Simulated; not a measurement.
The cell is AlP, 4H polytype; cell and atoms were relaxed with r2SCAN. Space group P6_3mc (No. 186), hexagonal; a = 3.870 Å, c = 12.676 Å in the conventional setting, 20.55 Å³ an atom. Al has 4 P at 2.37 Å; Al has 4 P at 2.37–2.38 Å; P has 4 Al at 2.37 Å; P has 4 Al at 2.37–2.38 Å.

The questions ask for values computed with a PAW code on this geometry. Simulation only: spin-unpolarised, and no claim that this is the phase found in nature.

Given (12×12×2 mesh): The r2SCAN gap is indirect, 2.23 eV (Γ to Γ–M (0.94 of the way from Γ)), below the direct gap of 3.06 eV at Γ–M (0.94 of the way from Γ).

Q: How does the gap change from r2SCAN to HSE06 (6×6×2)?

A: The HSE06 gap is indirect, 2.60 eV (Γ to Γ–M (0.94 of the way from Γ)), below the direct gap of 3.42 eV at Γ. The gap differs by +0.36 eV from r2SCAN's.

Q: How does the gap change from r2SCAN to PBE0 (6×6×2)?

A: With PBE0 the valence top lies at Γ and the conduction bottom at Γ–M (0.94 of the way from Γ), 3.28 eV higher; the smallest vertical gap, at Γ, is 4.10 eV. The gap differs by +1.04 eV from r2SCAN's.

Q: What do these levels agree on?

A: All these functionals give a gap of the same kind, indirect.

Where an edge lies off the special points, it is a point of the mesh or the k point where a search put PBE's edge or least direct gap, reused for the other functionals, whose own edges may lie a little apart.

The meshes of the hybrids are coarse, so their gaps aren't converged to the digits shown.

PBE's own run along the path (1.89 eV) came before the search for the edges and missed one, so it isn't listed.

Wall time of the runs with 8 atoms in the input: PBE band structure, 10 s on 2 threads; r2SCAN single point, 12 s on 2 threads; PBE0 single point, 31 s on one NVIDIA H100 GPU, with 2 threads; r2SCAN relaxation, 34 s on 2 threads; PBE relaxation, 35 s on 2 threads; HSE06 single point, 39 s on one NVIDIA H100 GPU, with 2 threads. They ran on 2 threads of AMD EPYC 7R13 (Zen 3), plus one NVIDIA H100 GPU for 2 of the runs. This isn't a like-for-like benchmark. The hosts were shared, and the program was a development build.
